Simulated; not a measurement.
input.yaml

```yaml
crystal:
  lattice:
    - [-1.3747101715, 1.3747101715, 1.3747101715]
    - [1.3747101715, -1.3747101715, 1.3747101715]
    - [1.3747101715, 1.3747101715, -1.3747101715]
  atoms:
    - { symbol: Fe, position: [0.0, 0.0, 0.0], spin: 2.804 }
hamiltonian:
  xc: r2scan
  pseudopotentials:
    kind: paw
    paw:
      Fe: "pseudopotentials/Fe.paw"
basis:
  ecutwfc: 500
  fft_grid_basis: typed
kpoints:
  mp_grid: { grid: [25, 25, 25], shift: [0, 0, 0] }
magnetization:
  spin_polarized: true
scf:
  occupations: { method: fermi_dirac, width: 0.05 }
output:
  stress: true
```

and its output:

```
Engine: dft, x86_64-unknown-linux-gnu
Pseudopotentials: kind: paw
Pseudopotential: Fe, paw, valence charge 16, recommended cutoff 500 eV (meta_gga) 
Functional definition: r2SCAN
  parameter k0 = 0.174
  parameter k1 = 0.065
  parameter a1 = 4.9479
  exchange = r2scan_x(k0 = k0, k1 = k1, a1 = a1)
  correlation = r2scan_c
Crystal: 1 atoms, lattice volume = 10.392 Å³
Basis set: ecut = 500 eV, 249 PW (Γ), exchange–correlation on 72×72×72 points (64 copies of the dense FFT grid, shifted against one another)
Bands: 14, of which v1, the nominal top of the filled ones, is band 8 counted from 1 (7 counted from 0)
Symmetry: 48 space group operations
Space group: Im-3m (ITA 229), of the structure as read, at distance tolerance 2.2e-5 Å
Magnetic group: BNS 229.140 (UNI 1642), of the structure as read, at distance tolerance 2.2e-5 Å
k-points: 455 of 15625
Non-local potential: Fe, projectors of the file, l = 0: 3, l = 1: 2, l = 2: 3, l = 3: 1
PAW form: soft (Blöchl's): semilocal exchange-correlation on the pseudo side does not see the compensation charge
PAW frozen core: Fe, regenerated for the run's functional (the file was generated under x = pbe(κ = 0.804, μ = 0.2195149727645171), c = pbe(β = 0.06672455060314922))
PAW one-centre angular grid: Fe, 590 points (default); XC on 160 Gauss nodes
Initial density: superposition of atomic densities (chi_scale 0.1, normalization cell)
Starting moments: Σ|m| = 2.804 μB on 1 of 1 site
Initial wavefunctions: pseudopotential atomic-orbital guess
Functional: x = r2scan, c = r2scan; τ floored in thin density (d = 2e-4 eV/Å³)
SCF iter   1: F=—  HF=-4485.422724 eV  |F-HF|=—  |Δ(HF+E_count)|=         —  Δρ=9.37e-2 (↑6.08e-2 ↓9.37e-2)  dr2=1.51e0  dr2_τ=9.22e-3  dr2_m=6.92e-2  M=2.483 μB ∫|m|=2.552 μB  β_m=1.00  ethr=3.10e-3  ⟨swp⟩=5.2  Hψ=64807  notcnv=0
Mixer restart at iter 1: flushing history
SCF iter   2: F=—  HF=-4485.070532 eV  |F-HF|=—  |Δ(HF+E_count)|=   3.52e-1  Δρ=3.71e-2 (↑3.71e-2 ↓1.96e-2)  dr2=2.11e-2  dr2_τ=5.41e-3  dr2_m=6.83e-2  M=2.503 μB ∫|m|=2.692 μB  β_m=1.00  ethr=3.10e-3  ⟨swp⟩=3.5  Hψ=32226  notcnv=0  defer=1004  κ⁻¹=1.0e0(r=1)
SCF iter   3: F=—  HF=-4485.327104 eV  |F-HF|=—  |Δ(HF+E_count)|=         —  Δρ=9.50e-3 (↑9.50e-3 ↓7.22e-3)  dr2=6.59e-3  dr2_τ=2.31e-4  dr2_m=1.22e-3  M=2.472 μB ∫|m|=2.695 μB  β_m=1.00  ethr=1.32e-4  ⟨swp⟩=2.9  Hψ=27683  notcnv=0  defer=1015
Mixer restart at iter 3: flushing history
SCF iter   4: F=—  HF=-4485.516802 eV  |F-HF|=—  |Δ(HF+E_count)|=   1.90e-1  Δρ=6.48e-3 (↑6.16e-3 ↓6.48e-3)  dr2=5.74e-3  dr2_τ=1.83e-4  dr2_m=7.14e-5  M=2.456 μB ∫|m|=2.698 μB  β_m=1.00  ethr=4.12e-5  ⟨swp⟩=2.5  Hψ=24740  notcnv=0  defer=1013  κ⁻¹=1.0e0(r=1)
SCF iter   5: F=—  HF=-4485.642492 eV  |F-HF|=—  |Δ(HF+E_count)|=   1.26e-1  Δρ=5.48e-3 (↑4.23e-3 ↓5.48e-3)  dr2=4.03e-3  dr2_τ=1.19e-4  dr2_m=9.88e-5  M=2.443 μB ∫|m|=2.695 μB  β_m=1.00  ethr=3.59e-5  ⟨swp⟩=2.4  Hψ=24917  notcnv=0  defer=1013  κ⁻¹=8.9e-2(r=2)
SCF iter   6: F=—  HF=-4485.780516 eV  |F-HF|=—  |Δ(HF+E_count)|=   1.38e-1  Δρ=2.49e-3 (↑1.81e-3 ↓2.49e-3)  dr2=1.30e-3  dr2_τ=8.00e-6  dr2_m=2.23e-5  M=2.413 μB ∫|m|=2.672 μB  β_m=1.00  ethr=2.52e-5  ⟨swp⟩=2.9  Hψ=27239  notcnv=0  defer=1013  κ⁻¹=5.0e-3(r=3)
SCF iter   7: F=—  HF=-4485.787082 eV  |F-HF|=—  |Δ(HF+E_count)|=   6.57e-3  Δρ=1.82e-3 (↑8.94e-4 ↓1.82e-3)  dr2=3.84e-4  dr2_τ=4.77e-6  dr2_m=6.72e-5  M=2.400 μB ∫|m|=2.658 μB  β_m=1.00  ethr=8.15e-6  ⟨swp⟩=2.4  Hψ=25991  notcnv=0  defer=1008  κ⁻¹=4.1e-3(r=4)
SCF iter   8: F=—  HF=-4485.787642 eV  |F-HF|=—  |Δ(HF+E_count)|=   5.60e-4  Δρ=1.44e-3 (↑1.44e-3 ↓6.78e-4)  dr2=6.42e-5  dr2_τ=1.29e-6  dr2_m=9.52e-5  M=2.380 μB ∫|m|=2.635 μB  β_m=1.00  ethr=2.40e-6  ⟨swp⟩=2.1  Hψ=20970  notcnv=0  defer=1010  κ⁻¹=1.9e-3(r=5)
SCF iter   9: F=—  HF=-4485.787816 eV  |F-HF|=—  |Δ(HF+E_count)|=   1.74e-4  Δρ=5.30e-4 (↑5.30e-4 ↓4.42e-4)  dr2=3.52e-6  dr2_τ=2.07e-7  dr2_m=2.05e-5  M=2.372 μB ∫|m|=2.630 μB  β_m=1.00  ethr=4.01e-7  ⟨swp⟩=2.4  Hψ=18227  notcnv=0  defer=1010  κ⁻¹=7.7e-4(r=6)
SCF iter  10: F=—  HF=-4485.788061 eV  |F-HF|=—  |Δ(HF+E_count)|=   2.45e-4  Δρ=5.00e-4 (↑5.00e-4 ↓4.52e-4)  dr2=2.12e-6  dr2_τ=1.63e-7  dr2_m=2.03e-5  M=2.367 μB ∫|m|=2.624 μB  β_m=1.00  ethr=2.20e-8  ⟨swp⟩=2.0  Hψ=20153  notcnv=0  defer=1010  κ⁻¹=6.6e-5(r=7)
SCF iter  11: F=—  HF=-4485.788276 eV  |F-HF|=—  |Δ(HF+E_count)|=   2.15e-4  Δρ=2.66e-4 (↑1.29e-4 ↓2.66e-4)  dr2=2.12e-6  dr2_τ=4.77e-8  dr2_m=3.25e-6  M=2.355 μB ∫|m|=2.610 μB  β_m=1.00  ethr=1.33e-8  ⟨swp⟩=2.4  Hψ=20977  notcnv=0  defer=1010  κ⁻¹=5.0e-5(r=8)
SCF iter  12: F=—  HF=-4485.788316 eV  |F-HF|=—  |Δ(HF+E_count)|=   4.05e-5  Δρ=1.68e-4 (↑1.68e-4 ↓6.87e-5)  dr2=8.23e-7  dr2_τ=1.58e-8  dr2_m=1.14e-6  M=2.341 μB ∫|m|=2.594 μB  β_m=1.00  ethr=1.33e-8  ⟨swp⟩=2.5  Hψ=21234  notcnv=0  defer=1010  κ⁻¹=3.0e-6(r=8)
SCF iter  13: F=—  HF=-4485.788322 eV  |F-HF|=—  |Δ(HF+E_count)|=   5.85e-6  Δρ=6.91e-5 (↑6.91e-5 ↓3.70e-5)  dr2=2.32e-7  dr2_τ=5.81e-9  dr2_m=1.92e-7  M=2.344 μB ∫|m|=2.597 μB  β_m=1.00  ethr=5.14e-9  ⟨swp⟩=2.0  Hψ=20423  notcnv=0  defer=1010  κ⁻¹=2.6e-6(r=8)
SCF iter  14: F=—  HF=-4485.788328 eV  |F-HF|=—  |Δ(HF+E_count)|=   5.98e-6  Δρ=4.35e-5 (↑4.35e-5 ↓3.00e-5)  dr2=1.93e-8  dr2_τ=1.39e-9  dr2_m=1.18e-7  M=2.343 μB ∫|m|=2.596 μB  β_m=1.00  ethr=1.45e-9  ⟨swp⟩=2.0  Hψ=20102  notcnv=0  defer=1010  κ⁻¹=4.1e-6(r=8)
SCF iter  15: F=—  HF=-4485.788330 eV  |F-HF|=—  |Δ(HF+E_count)|=   2.06e-6  Δρ=1.27e-5 (↑1.27e-5 ↓3.14e-6)  dr2=9.10e-9  dr2_τ=7.10e-11  dr2_m=4.65e-9  M=2.344 μB ∫|m|=2.597 μB  β_m=1.00  ethr=1.21e-10  ⟨swp⟩=2.3  Hψ=20873  notcnv=0  defer=1010  κ⁻¹=3.8e-7(r=8)
SCF iter  16: F=—  HF=-4485.788330 eV  |F-HF|=—  |Δ(HF+E_count)|=   5.29e-8  Δρ=4.23e-6 (↑4.23e-6 ↓1.55e-6)  dr2=9.87e-10  dr2_τ=2.27e-11  dr2_m=4.60e-10  M=2.343 μB ∫|m|=2.597 μB  β_m=1.00  ethr=5.68e-11  ⟨swp⟩=2.3  Hψ=17932  notcnv=0  defer=1010  κ⁻¹=4.3e-7(r=8)
SCF iter  17: F=-4485.788330 eV  HF=-4485.788330 eV  |F-HF|=7.05e-9  |Δ(HF+E_count)|=   7.88e-8  Δρ=6.51e-6 (↑6.51e-6 ↓5.09e-6)  dr2=9.50e-9  dr2_τ=1.07e-11  dr2_m=7.44e-11  M=2.343 μB ∫|m|=2.597 μB  ethr=6.17e-12  ⟨swp⟩=1.7  Hψ=38689  notcnv=0
SCF 1 converged in 17 iterations: F = -4485.788330 eV  dr2 = 9.50e-9
this state was not tested for a lower state beside it, because the mixer in use, unlike msr1, does not test its closes by its own steps (another_mixer; see scf.mixing.algorithm and scf.lower_state_search)
SCF converged after 17 iterations
Magnetization: 2.3435 μB (9.1717 up, 6.8283 down)
Absolute magnetization: 2.5981 μB (∫|ρ↑−ρ↓|, with the PAW one-centre terms)
Spin contamination: 0.0850 ħ² per cell (⟨S²⟩ above its minimum at these occupations)
Per-site moments (μB) at R_I (Å): [(2.461941271922354, 0.9821904933718866)]
Free energy (F): -4485.788330 eV
Harris-Foulkes:  -4485.788330 eV  (|F-HF|=7.05e-9)
Internal energy: -4485.780671 eV  (E = F + TS)
E sigma→0 (E₀):  -4485.784501 eV
Entropy (-TS):   -0.007659 eV (-7.659 meV/atom)
Fermi energy:    20.334855 eV
--- Per-component energies (eV) ---
  E_band       = -201.966259
  E_kinetic    = 353.202428
  E_local      = -1956.860620  (includes V_loc(G=0)·N_el)
  E_nonlocal   = 221.326066
  E_hartree    = 829.382214
  E_xc         = -114.361067
  E_vxc        = -169.852453  (∫ρ·V_xc dr)
  E_paw        = -1378.513551  (= ΣΔE_a)
  E_vpaw       = -320.798266  (= ΣTr[D̂ρ^β])
  E_aug_tail   = 0.000286  (compensation charges beyond the density's cutoff)
  E_vtau       = 12.246162  (kinetic-family band-sum trace: ∫τ·v_τ [+ j·A + Jᵃ·Aᵃ] dr)
  E_ewald      = -2439.666953
  E_core_change = -0.289475  (= ΣΔE_core)
  E_smearing   = -0.007659  (= −TS)
  E_closure    = 0.000000  (closes the sum)
  Σ components = -4485.788330   (vs F -4485.788330, Δ=0.00e0)
--- Stress (GPa, compression-positive) ---
       23.566563       0.000000       0.000000
        0.000000      23.566563       0.000000
        0.000000       0.000000      23.566563
  P = ⅓ Tr σ = 23.5666 GPa (235.666 kbar)
```

The r2SCAN equation of state behind this took 43 s (wall time) on one thread (processor not recorded). The program was a development build.
